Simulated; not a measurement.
A run that asked for the observables at the nuclei.

```yaml
crystal:
  lattice:
    - [8.0095, 0.0, 0.0]
    - [0.0, 7.7557, 0.0]
    - [-3.06766, 0.0, 9.35234]
  atoms:
    - { symbol: Cs, position: [0.1979544658, 0.1134389899, 0.0524317744] }
    - { symbol: Cs, position: [0.8020455342, 0.6134389899, 0.9475682256] }
    - { symbol: Cs, position: [0.1950852426, 0.1135781138, 0.5467932737] }
    - { symbol: Cs, position: [0.8049147574, 0.6135781138, 0.4532067263] }
    - { symbol: Hg, position: [0.7453193364, 0.1135604735, 0.1863225777] }
    - { symbol: Hg, position: [0.2546806636, 0.6135604735, 0.8136774223] }
    - { symbol: I, position: [0.6049651925, 0.1130514408, 0.8935346774] }
    - { symbol: I, position: [0.3950348075, 0.6130514408, 0.1064653226] }
    - { symbol: I, position: [0.6106316042, 0.1130833366, 0.4111543858] }
    - { symbol: I, position: [0.3893683958, 0.6130833366, 0.5888456142] }
    - { symbol: Cl, position: [0.9848069519, 0.8674017114, 0.2459656542] }
    - { symbol: Cl, position: [0.0151930481, 0.3674017114, 0.7540343458] }
    - { symbol: Cl, position: [0.9844440414, 0.3595859341, 0.2460445389] }
    - { symbol: Cl, position: [0.0155559586, 0.8595859341, 0.7539554611] }
kpoints:
  mp_grid: { grid: [4, 4, 3] }
scf:
  occupations: { method: fermi_dirac, width: 0.02 }
hamiltonian:
  xc: pbe
  pseudopotentials: { kind: paw_fr }
output:
  forces: true
  stress: true
  populations: true
  efg:
    quadrupole_moments_barn: { Cs: -0.00343, Hg: 0.387, I: -0.68822, Cl: -0.08112 }
    contact_densities: true
magnetization:
  noncollinear: true
  spin_orbit: true
```

```sh
dft run input.yaml --threads 1 --pin off --max-ram 3072MiB --backend cpu --events-out ev --progress --plain --runs-dir out
```

Task: How does the run end?

Result: It stops for lack of memory under the cap. The program says:

```
memory limit exceeded: the `scf loop` phase needs 3.00 GiB against the run's memory maximum of 3.00 GiB; largest carriers: wavefunctions 1.48 GiB, eigensolver slots 0.32 GiB, unmodelled-tail allowance 0.28 GiB, projector tables 0.26 GiB, ion tables 0.23 GiB …
```

Run time: the run behind this (14 atoms in its input) lasted 5.6 s of wall time on one thread of Arm Neoverse V2. The host was shared with other jobs. The program was a development build.
